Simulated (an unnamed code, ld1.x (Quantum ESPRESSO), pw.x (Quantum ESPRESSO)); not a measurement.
## From atom to crystal: RRKJ potential for iridium (Ir)

* Element: Ir
* Generator: ld1.x (Quantum ESPRESSO) 7.5
* Type: norm-conserving RRKJ (Kleinman–Bylander form)
* Functional: PBE
* Relativity: scalar-relativistic
* Frozen core: [Xe] 4f14
* Valence charge: 9
* Reference configuration: 5d7 6s1 6p0 (charge +1)
* Partial waves: 6p (bound, empty): rc 2.55 bohr; 5d (bound): rc 2.00 bohr; 6s (bound): rc 2.20 bohr
* Local potential: the s channel
* Core correction: a·sin(br)/r model core inside 1.55 bohr
* rho0: 0.02

Atomic tests: cutoffs needed: 35 Ry and 40 Ry (the cutoffs (Ry, on a coarse ladder) from which the occupation-weighted sum of valence levels, in a spherical-Bessel basis at the reference potential, stays within 10 and 1 mRy of its value at 400 Ry); ghost test: no extra level below or beside the all-electron valence levels (p, d, s, f tested) (spherical-Bessel basis up to 400 Ry, 20 bohr box); largest excitation error: -613 meV (all-electron minus pseudo) for 5d5 6s0 6p0, out of 7 test configurations.

Crystal test: bcc Ir in pw.x 7.5, no spin, 15³ k-points, Fermi–Dirac smearing 0.01 Ry, cutoffs 50/200 Ry. The reference is all-electron LAPW (unnamed code) with the same functional, mesh and smearing; V0 and B0 come from Birch–Murnaghan fits to the pressures at five volumes. Errors are pseudo minus all-electron; Δ is the rms difference of the E(V) curves that follow from these fits, minima aligned, over ±6 % about the mean V0. Mesh and smearing are coarse, so the numbers serve the comparison and aren't converged zero-temperature values; the lattice is a test structure that the element need not adopt.

```
V (Å³/atom)  P all-electron (GPa)  P pseudo (GPa)
     14.401                 15.87           28.27
     14.780                  6.56           17.62
     15.159                 -1.43            8.44
     15.538                 -8.29            0.54
     15.917                -14.17           -6.26
```

All-electron: a0 = 3.113 Å (V0 = 15.09 Å³/atom), B0 = 303.1 GPa.

Pseudopotential: mean pressure error (GPa): +10.02; a0 (Å): 3.146; a0 error (%): +1.05; B0 error (%): -1.9; Δ (meV/atom): 31.7. This is a poor potential for the solid.

Problem. At the middle volume, how do free energy and pressure move when the wave cutoff is lowered (ecutrho kept at four times it)?

Solution.

```
cutoff (Ry)  shift of F (meV/atom)  shift of P (GPa)
         22                +5753.5           -242.45
         30                 +457.7            -34.57
         40                   +4.2             -0.58
```

Input at the middle volume:

```
&control
  calculation='scf', prefix='x', pseudo_dir='./', outdir='./tmp', tstress=.true., disk_io='none'
/
&system
  ibrav=0, nat=1, ntyp=1, ecutwfc=50, ecutrho=200, nbnd=12,
  occupations='smearing', smearing='fd', degauss=0.01
/
&electrons
  conv_thr=1e-09, mixing_beta=0.4, electron_maxstep=70
/
ATOMIC_SPECIES
Ir 1.0 Ir.UPF
CELL_PARAMETERS angstrom
  -1.55908641 1.55908641 1.55908641
  1.55908641 -1.55908641 1.55908641
  1.55908641 1.55908641 -1.55908641
ATOMIC_POSITIONS crystal
Ir 0.0000 0.0000 0.0000
K_POINTS automatic
15 15 15 0 0 0
```

```bash
pw.x < Ir.scf.in > Ir.scf.out
```

Lines of the output:

```
Message from routine setup:
     using ibrav=0 with symmetry is DISCOURAGED, use correct ibrav instead
     lattice parameter (alat)  =       5.1030  a.u.
     unit-cell volume          =     102.2980 (a.u.)^3
     number of electrons       =         9.00
     number of Kohn-Sham states=           12
     kinetic-energy cutoff     =      50.0000  Ry
     charge density cutoff     =     200.0000  Ry
     scf convergence threshold =      1.0E-09
     Exchange-correlation= PBE
     number of k points=   120  Fermi-Dirac smearing, width (Ry)=  0.0100
     iteration #  1     ecut=    50.00 Ry     beta= 0.40
     total energy              =     -47.72312831 Ry
     estimated scf accuracy    <       0.41609292 Ry
     iteration #  2     ecut=    50.00 Ry     beta= 0.40
     total energy              =     -47.74500599 Ry
     estimated scf accuracy    <       0.03139318 Ry
     iteration #  3     ecut=    50.00 Ry     beta= 0.40
     total energy              =     -47.75136213 Ry
     estimated scf accuracy    <       0.00021530 Ry
     iteration #  4     ecut=    50.00 Ry     beta= 0.40
     total energy              =     -47.75138707 Ry
     estimated scf accuracy    <       0.00014068 Ry
     iteration #  5     ecut=    50.00 Ry     beta= 0.40
     total energy              =     -47.75140944 Ry
     estimated scf accuracy    <       0.00000101 Ry
     iteration #  6     ecut=    50.00 Ry     beta= 0.40
     total energy              =     -47.75140908 Ry
     estimated scf accuracy    <       0.00000066 Ry
     iteration #  7     ecut=    50.00 Ry     beta= 0.40
     total energy              =     -47.75140926 Ry
     estimated scf accuracy    <       0.00000004 Ry
     iteration #  8     ecut=    50.00 Ry     beta= 0.40
     total energy              =     -47.75140927 Ry
     estimated scf accuracy    <          2.5E-09 Ry
     iteration #  9     ecut=    50.00 Ry     beta= 0.40
     the Fermi energy is    17.6687 ev
!    total energy              =     -47.75140927 Ry
     estimated scf accuracy    <          7.2E-13 Ry
     smearing contrib. (-TS)   =      -0.00954820 Ry
     The total energy is F=E-TS. E is the sum of the following terms:
     one-electron contribution =      16.45513333 Ry
     hartree contribution      =       2.25171810 Ry
     xc contribution           =     -16.42270008 Ry
     ewald contribution        =     -50.02601241 Ry
     convergence has been achieved in   9 iterations
          total   stress  (Ry/bohr**3)                   (kbar)     P=       84.37
     Message from routine punch:
     Nothing written, as per user request (disk_io='none')
```

The run at the middle volume (120 k-points, 9 iterations) took about 7.9 s on one core of a shared host (Neoverse-V2, 32 threads, 247 GiB, load 22).
